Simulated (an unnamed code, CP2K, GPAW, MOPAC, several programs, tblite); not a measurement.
**SnS (rocksalt) from semi-empirical methods to plane-wave DFT**

SnS (rocksalt), relaxed with r2SCAN in the unnamed code, was computed with several methods. Space group Fm-3m (No. 225), cubic; conventional cell a = 5.807 Å, 24.48 Å³ an atom. Sn has 6 S at 2.90 Å; S has 6 Sn at 2.90 Å. No spin polarisation. The prototype was imposed, so other structures may be more stable.

```yaml
crystal:
  lattice:
    - [0.00000, 2.90357, 2.90357]
    - [2.90357, 0.00000, 2.90357]
    - [2.90357, 2.90357, 0.00000]
  atoms:
    - { symbol: Sn, position: [0.00000, 0.00000, 0.00000] }
    - { symbol: S, position: [0.50000, 0.50000, 0.50000] }
```

Gaps and times are for a single point on this cell; volume and bulk modulus come from each method's own relaxation or energy curve at fixed shape. Times are rough, from shared hosts (Arm Neoverse V1), and each method has its own mesh and cell size. PM6 (MOPAC), PM7 (MOPAC), GFN1-xTB (tblite), GFN2-xTB (tblite) treat a cluster of cells at its zone centre, which samples few k points: where these miss a band edge, the gap comes out too large for that reason alone. Gaps from k meshes are read at a limited set of points (mesh, symmetry points, PBE's band edges), so each method's own least gap may be somewhat smaller. xTB and the PM methods were fitted mostly to molecules, and can miss a solid's gap by electronvolts. Minimal bases can be far off for gaps. GLLB-SC's gap includes the derivative discontinuity. d marks a direct gap, i an indirect one (no mark: not told apart), a dash a value that wasn't computed or didn't pass its checks.

```
                              method              kind  gap (eV)  own volume (Å³/atom)  bulk modulus (GPa)  atoms computed  processor time
light PBE (260 eV and a coarse mesh)  light plane-wave    0.04 d                     –                   –               2          0.67 s
                                 PBE         semilocal         0                 24.94                  54               2           1.7 s
                   GFN1-xTB (tblite)     tight binding      0.59                     –                   –              64
              PBE/single zeta (GPAW)       small basis         0                     –                   –               2
                              r2SCAN         semilocal    0.06 d                 24.48                  59               2           4.6 s
                      PBE/SZV (CP2K)       small basis    0.18 d                 24.28                  79               2
                   GFN2-xTB (tblite)     tight binding      2.03                     –                   –              64
                      GLLB-SC (GPAW)   model potential      0.04                     –                   –               2
                         PM7 (MOPAC)    semi-empirical      4.04                     –                   –              64
                         PM6 (MOPAC)    semi-empirical      4.07                     –                   –              64
                     PBE/DZVP (CP2K)       small basis    0.03 d                 25.22                  54               2
```

Volumes against r2SCAN's: PBE +1.9 %, PBE/SZV (CP2K) -0.8 %, PBE/DZVP (CP2K) +3.0 %.

With PBE the bands overlap or touch, or nearly. Semilocal functionals can close a real gap, so this doesn't show a metal; small gaps of other methods may in turn close between the points read or with spin-orbit coupling, and the solid may be a semimetal.

Spin-orbit coupling is left out, which matters wherever the heavy atoms make up the band edges.
